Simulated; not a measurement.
Level of theory: DFT PBE, scalar-relativistic, plane waves, PAW. All cells share a 420 eV cutoff and Γ-centred k meshes spaced about 0.3 Å⁻¹ or finer (0.25 for metals, 2π included). No spin polarisation.

Relaxed forms of CsLi2GaN2:

Cell 1. Space group P3m1 (No. 156), trigonal, a = 3.487 Å, c = 9.287 Å. Around Cs lie 3 N at 2.85 Å, 3 Li at 3.02 Å and 6 Cs at 3.49 Å; around Li on its first site lie 3 N at 2.03 Å, 3 Ga at 2.60 Å and 3 Cs at 3.02 Å; Ga has 1 N at 1.88 Å, 3 N at 2.21 Å and 6 Li at 2.60–2.61 Å; N on its first site has 3 Li at 2.15 Å and 3 Ga at 2.21 Å; 2 more sites not described.

Cell 2. Space group I4/mmm (No. 139), tetragonal, a = 4.534 Å, c = 10.017 Å. Cs has 4 Ga at 3.21 Å, 2 N at 3.24 Å, 8 Li at 3.38 Å, 8 N at 3.66 Å and 4 Cs at 4.53 Å; Li is surrounded by 4 N at 2.38 Å, 4 Li at 3.21 Å, 4 Cs at 3.38 Å and 4 Ga at 3.38 Å; Ga has 2 N at 1.77 Å and 4 Cs at 3.21 Å; N is surrounded by 1 Ga at 1.77 Å, 4 Li at 2.38 Å, 1 Cs at 3.24 Å, 5 N at 3.52–3.55 Å and 4 Cs at 3.66 Å.

Cell 3. Space group P-1 (No. 2), triclinic, a = 6.306 Å, b = 6.578 Å, c = 7.634 Å, α = 73.7°, β = 72.4°, γ = 68.1°. Cs is surrounded by 1 Li at 3.08 Å, 5 N at 3.30–3.60 Å, 1 Li at 3.32 Å and 2 Li at 3.53–3.61 Å; Li on its first site has 3 N at 1.98–2.03 Å, 2 Li at 2.41–2.46 Å, 2 Ga at 2.95–2.98 Å, 1 Cs at 3.08 Å and 1 Cs at 3.61 Å; Ga on its first site is surrounded by 2 N at 1.77 Å, 4 Li at 2.95–2.97 Å, 2 Li at 3.72 Å, 2 Ga at 3.82 Å and 2 Cs at 3.84 Å; around N on its first site lie 1 Ga at 1.76 Å, 3 Li at 1.98–2.01 Å, 2 N at 3.15–3.20 Å, 2 Cs at 3.39–3.56 Å and 1 N at 3.52 Å; 3 more sites not described.

Problem. How do gap and energy differ between these forms?

Solution. Gaps on the mesh: 1.48 eV for cell 2, 1.09 eV for cell 3, none for cell 1. Lowest in energy is cell 3; cell 2 lies 185 meV/atom higher and cell 1 lies 201 meV/atom higher. The widest gap doesn't belong to the lowest form. Counting N atoms around Cs, Ga and Li (those within 1.25 times the shortest such distance or 1.15 times the sum of covalent radii; a plus sign parts nearer from farther groups; the shortest distance is added where it is long for a bond): cell 1 (P3m1, 16.3 Å³/atom) has Cs 3, Li 3, Ga 1+3; cell 2 (I4/mmm, 17.2 Å³/atom) has Cs 2+8, Li 4 from 2.4 Å, Ga 2; cell 3 (P-1, 22.9 Å³/atom) has Cs 5, Li 3, Ga 2.

Gaps are read on each cell's k mesh and can be smaller between its points; Kohn–Sham gaps at this level usually fall short of measured ones, and a small gap can close altogether. The zero gap of P3m1 may come from the functional, which often closes small gaps, or the cell may be a true semimetal. Trial moments fell under 0.15 μB along the way in P3m1; another start might hold them. With atoms moved at random, cell 2 (by 185 meV/atom) fell into a lower structure and cell 1 and cell 3 came back. Some types were kept out of the candidates beforehand, so the set may lack a known form.

Wall-clock times, where recorded: PBE single point (6 atoms), 5.2 s on one thread; PBE cell relaxation (3 runs, 6 to 12 atoms), 12 s to 3.7 min each on one thread; PBE phonon run (2 runs), 3.5 to 7 min each on 3 threads. They ran on AMD EPYC 9R45 (Zen 5). Launch command of the longest: `dft run input.yaml --threads 3 --pin off --max-ram 7680MiB --backend cpu --events-out ev --progress --plain --runs-dir out`. The times give a sense of scale, and aren't a controlled comparison. The hosts were shared, so the times are rough. The program was a development build.
